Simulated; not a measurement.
Property card for MgSi$_{2}$N

Method: DFT PBE, scalar-relativistic, plane waves, PAW.

Settings: cutoff 420 eV, Γ-centred mesh 18×18×8 on the computed 4-atom cell, Gaussian smearing of 0.10 eV; no spin polarisation.

The structure is relaxed at this level of theory with its symmetry kept, and needn't be the ground state of this composition.

Space group C2/m (No. 12), monoclinic, a = 8.302 Å, b = 2.671 Å, c = 7.040 Å, β = 121.2°. Mg is surrounded by 2 Mg at 2.67 Å and 6 Si at 2.77–2.88 Å; Si has 2 N at 1.90 Å, 3 Si at 2.67–2.70 Å and 3 Mg at 2.77–2.88 Å; N has 4 Si at 1.90 Å.

| Quantity | Value |
| --- | --- |
| Volume per atom | 16.69 Å³ |
| Formation energy from the elements' standard states (uncorrected) | +0.286 eV/atom |
| Kohn–Sham band gap | none (metal) |
| Density of states at the Fermi level | 1.4 states/eV per cell |
| Orbital (Löwdin) character within 0.5 eV of the Fermi level | Si 3p 66 %, N 2p 13 %, unprojected 10 % |
| Bader charge by site (e) | Mg (1 in the cell) 1.35, Si (2 in the cell) 0.48, N (1 in the cell) -2.32 |

The cell was found from a structure generator's guess, not taken from experiment. Löwdin shares on free-atom orbitals overweight diffuse shells.

Wall time of the runs with 4 atoms in the input, where recorded: PBE cell relaxation, 2.9 min; PBE single point, 4.1 min. They ran on one thread of AMD EPYC (Zen 3). This isn't a like-for-like benchmark. The hosts were shared, and the program was a development build.
